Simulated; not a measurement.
**Relaxing osmium (simple cubic)**

Level of theory: DFT, LDA (PW92), plane waves (420 eV) with PAW, scalar-relativistic. The PAW files were generated under PBE, with cores re-solved for the functional.

k-point mesh 13×13×13, Fermi-Dirac smearing 0.1 eV, no spin polarisation. Cell and atoms relax.

Starting structure:

```
CELL_PARAMETERS angstrom
2.47227 0.00000 0.00000
0.00000 2.47227 0.00000
0.00000 0.00000 2.47227
ATOMIC_POSITIONS crystal
Os 0.00000 0.00000 0.00000
```

**Question.** The pressure at the start is 18.9 GPa. By how much does the volume change?

**Answer.** From 15.11 to 15.95 Å³ per atom, 5.5 %. The final cell has a = 2.517 Å.

**Question.** How much energy does the relaxation gain?

**Answer.** 46.7 meV per atom.

Path of the relaxation (the plane waves are chosen anew near the end, which can shift the energy a little):

```
step  E − E(final) (meV/atom)  V (Å³/atom)  P (GPa)  max force (eV/Å)
   0                    46.71       15.111    18.86             0.000
   1                     0.21       15.963    -0.33             0.000
   2                     0.19       15.947    -0.03             0.000
   3                     0.00       15.947    -0.04             0.000
```

The run behind this took 1.9 s of wall time on 2 threads of Intel Xeon Platinum 8488C (Sapphire Rapids). The host was shared, and the program was a development build.
